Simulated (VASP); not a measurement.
A run of VASP 6.6.1 is set up as follows.

File INCAR:

```
SYSTEM = RuN
  ALGO = Normal
  EDIFF = 1E-6
  ENCUT = 520
  ISIF = 2
  ISMEAR = 0
  ISPIN = 2
  LASPH = .TRUE.
  LCHARG = .FALSE.
  LDAU = .TRUE.
  LDAUJ = 0 0
  LDAUL = 2 -1
  LDAUPRINT = 1
  LDAUTYPE = 2
  LDAUU = 8 0
  LMAXMIX = 4
  LORBIT = 11
  LREAL = .FALSE.
  LWAVE = .FALSE.
  MAGMOM = 1 0
  NELM = 100
  PREC = Accurate
  SIGMA = 0.05
```

The input KPOINTS:

```
k-points
0
G
  7 7 6
  0 0 0
```

POSCAR

```
RuN
1.0
    2.9828019900      0.0000000000      0.0000000000
   -1.4914010000      2.5831823000      0.0000000000
    0.0000000000      0.0000000000      2.9110669600
Ru N
1 1
Direct
    0.0000000000      0.0000000000      0.0000000000
    0.6666666667      0.3333333333      0.5000000000
```

Potentials or basis: VASP PAW LDA potentials, release 64 (Ru_pv, N).

Command:

```sh
$ cat potpaw_LDA.64/Ru_pv/POTCAR potpaw_LDA.64/N/POTCAR > POTCAR
$ mpirun -np 1 vasp_std > vasp.out
```

(1) Estimate the site moments.

(2) Estimate the pressure.

(3) Predict the band gap on the k mesh.

Results:

(1) Ru +3.11; N -0.07 μB.

(2) -7.4 GPa.

(3) none (metal or under the smearing width).

The LDA+U single point behind this (2 atoms in its input) took 58 s of wall time on one MPI rank of Intel Xeon Platinum 8375C (Ice Lake). The host was shared with other jobs, which can slow a run.
